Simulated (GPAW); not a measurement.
Set up this calculation in GPAW 26.7.0, as an ASE script.

```yaml
Task: magnons
Functional: LDA
Potentials_or_basis: the program's PAW data sets (release 1.2.1) made for this functional
Cutoff: 550 eV
Basis: pw
k_mesh: 8 × 8 × 8
Occupations: fermi-dirac, width 0.05 eV
Spin: collinear spin, ferromagnetic start
Starting_moments: "[4.0, 0.0] μB"
Lines: 2
Response_ecut: 150 eV
Maxiter: 150
Response_k_mesh: 8 × 8 × 8
Response_bands: 24
Sites: "[0]"
Site_radius: 0.984
```

The system is CrN.

```xyz
2
Lattice="0.0000 2.3922 2.3922 2.3922 0.0000 2.3922 2.3922 2.3922 0.0000" Properties=species:S:1:pos:R:3 pbc="T T T"
Cr    0.0000    0.0000    0.0000
N     1.1961    1.1961    1.1961
```

The cell comes from a database or a generator and needn't be the stable form of this composition.

The input as run:

run.py

```python
import numpy as np
from ase import Atoms
from ase.dft.bandgap import bandgap
from ase.io import write
from gpaw import GPAW, PW
from gpaw.response import ResponseContext, ResponseGroundStateAdapter
from gpaw.response.chiks import ChiKSCalculator
from gpaw.response.heisenberg import calculate_fm_magnon_energies
from gpaw.response.localft import LocalFTCalculator
from gpaw.response.mft import IsotropicExchangeCalculator
from gpaw.response.site_kernels import SphericalSiteKernels

atoms = Atoms(['Cr', 'N'],
              cell=[[0.0, 2.3921583898, 2.3921583898],
                    [2.3921583898, 0.0, 2.3921583898],
                    [2.3921583898, 2.3921583898, 0.0]],
              scaled_positions=[[0.0, 0.0, 0.0],
                                [0.25, 0.25, 0.25]],
              pbc=True)
atoms.set_initial_magnetic_moments([4.0, 0.0])

calc = GPAW(mode=PW(550),
            xc='LDA',
            kpts={'size': (8, 8, 8), 'gamma': True},
            occupations={'name': 'fermi-dirac', 'width': 0.05},
            nbands=15,
            convergence={'density': 0.0001},
            maxiter=150,
            txt='gpaw.txt')
atoms.calc = calc
energy = atoms.get_potential_energy()
calc.write('gs.gpw')
write('result.traj', atoms)
print(f'Energy: {energy:.6f} eV')
print('Moments:', calc.get_magnetic_moments().round(3))
print('Fermi level:', round(calc.get_fermi_level(), 4), 'eV')
print(f'Gap: {bandgap(calc)[0]:.4f} eV, direct: {bandgap(calc, direct=True)[0]:.4f} eV')

dense = calc.fixed_density(kpts={'size': (8, 8, 8), 'gamma': True},
                           nbands=30, convergence={'bands': 24, 'eigenstates': 1e-12},
                           update_fermi_level=True, maxiter=300, txt='dense.txt')
dense.write('dense.gpw', mode='all')

sites = [0]
moments = calc.get_magnetic_moments()[sites]
q_qc = np.array([[0.0, 0.0, 0.0], [0.125, 0.0, 0.0], [0.25, 0.0, 0.0], [0.5, 0.0, 0.0], [0.125, 0.125, 0.0], [0.25, 0.25, 0.0], [0.5, 0.5, 0.0]])
gs = ResponseGroundStateAdapter.from_gpw_file('dense.gpw')
context = ResponseContext(txt='mft.txt')
chiks = ChiKSCalculator(gs, context, ecut=150, nbands=24, gammacentered=True)
exchange = IsotropicExchangeCalculator(chiks, LocalFTCalculator.from_rshe_parameters(gs, context))
kernels = SphericalSiteKernels(atoms.positions[sites], [[0.984] * len(sites)])
J_qab = np.array([exchange(q_c, kernels)[..., 0] for q_c in q_qc])
E_qn = calculate_fm_magnon_energies(J_qab, q_qc, moments)
np.savetxt('exchange.dat', np.c_[q_qc, 1000 * J_qab.real.reshape((len(q_qc), -1))], fmt='%.4f')
np.savetxt('magnons.dat', np.c_[q_qc, 1000 * E_qn.real], fmt='%.4f')
for q_c, E_n in zip(q_qc, E_qn):
    print(q_c.round(4), 'magnon energies (meV):', (1000 * E_n.real).round(2))
```

Potentials or basis: the program's PAW data sets (release 1.2.1) made for this functional, pw.

Run with:

```sh
$ OMP_NUM_THREADS=1 python run.py
```

Results of the run:

```yaml
Band_gap_on_the_k_mesh: none (metal or under the smearing width)
Net_moment: 2.43 μB per cell
Site_moments: Cr +2.39; N -0.10 μB
```

Caveat: the number of bands moves the energies at small q by some ten meV; the exchange constants hang on this mesh and on the site radius; magnon energies are noisy on this mesh; a cell with one magnetic atom can't hold antiferromagnetic order, which such compounds often take.

It took 2.2 min on 1 thread of Arm Neoverse V1, with other jobs on the host, peak memory 0.38 GiB.
